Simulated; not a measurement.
Structure: LiNbO3 (ilmenite), at its r2SCAN minimum. It is trigonal, R-3 (No. 148); conventional cell a = 5.209 Å, c = 14.216 Å, 11.13 Å³ an atom. Li is surrounded by 6 O at 2.14–2.25 Å; Nb is surrounded by 6 O at 1.88–2.13 Å and 3 Nb at 3.08 Å; O is surrounded by 2 Nb at 1.88–2.13 Å and 2 Li at 2.14–2.25 Å.

```
Li Nb O
1.0
     2.60442    1.50366    4.73881
    -2.60442    1.50366    4.73881
     0.00000   -3.00733    4.73881
Li Nb O
2 2 6
Cartesian
  0.0000 0.0000 9.1429
  0.0000 0.0000 5.0735
  0.0000 0.0000 12.1724
  0.0000 0.0000 2.0441
  0.9015 1.7060 6.0027
  -1.9282 -0.0723 6.0027
  -1.0267 1.6337 8.2137
  1.0267 -1.6337 6.0027
  -0.9015 -1.7060 8.2137
  1.9282 0.0723 8.2137
```

3 runs of the program on this cell differ in the functional (and in the settings that go with it). Levels are in eV from each run's valence top; v1 is the last filled band, c1 the first empty one.

Run A, mean stress -2.6 GPa (compression positive):
```tsv
point	v5	v3	v1	c1	c2	c3
Γ	-0.57	-0.39	-0.24	5.99	6.32	6.49
T	-0.46	-0.37	-0.36	5.93	6.50	6.50
H₂	-0.63	-0.43	-0.25	5.60	5.89	6.20
```

Run B, mean stress 0.0 GPa (compression positive):
```tsv
point	v5	v3	v1	c1	c2	c3
Γ	-0.53	-0.35	-0.23	4.87	5.16	5.35
T	-0.41	-0.36	-0.33	4.80	5.36	5.36
H₂	-0.59	-0.39	-0.23	4.52	4.80	5.07
```

Run C, mean stress -2.7 GPa (compression positive):
```tsv
point	v5	v3	v1	c1	c2	c3
Γ	-0.58	-0.40	-0.23	6.75	7.09	7.26
T	-0.47	-0.37	-0.36	6.69	7.28	7.28
H₂	-0.64	-0.43	-0.25	6.37	6.67	6.97
```

**Question.** Match the runs to r2SCAN, HSE06, PBE0.

**Answer.** A is HSE06, B is r2SCAN, C is PBE0. In order of the gap: r2SCAN 4.42, HSE06 5.50, PBE0 6.26 eV. The stress vanishes for r2SCAN, which relaxed the cell.

No spin polarisation. The prototype was imposed, so other structures may be more stable.

The runs are scalar-relativistic, without spin-orbit coupling.

The program warns that its thresholds are loose for a hybrid's stress.

The meshes of the hybrids are coarse, so their gaps aren't converged to the digits shown.

Wall time of the runs with 10 atoms in the input: PBE band structure, 6.2 s on 2 threads; r2SCAN single point, 8.4 s on 2 threads; r2SCAN relaxation, 40 s on 2 threads; PBE relaxation, 41 s on 2 threads; HSE06 single point, 91 s on one NVIDIA H100 GPU, with 2 threads; PBE0 single point, 95 s on one NVIDIA H100 GPU, with 2 threads. They ran on 2 threads of AMD EPYC 7R13 (Zen 3), plus one NVIDIA H100 GPU for 2 of the runs. The times give a sense of scale, and aren't a controlled comparison. The hosts were shared, so the times are rough. The program was a development build.
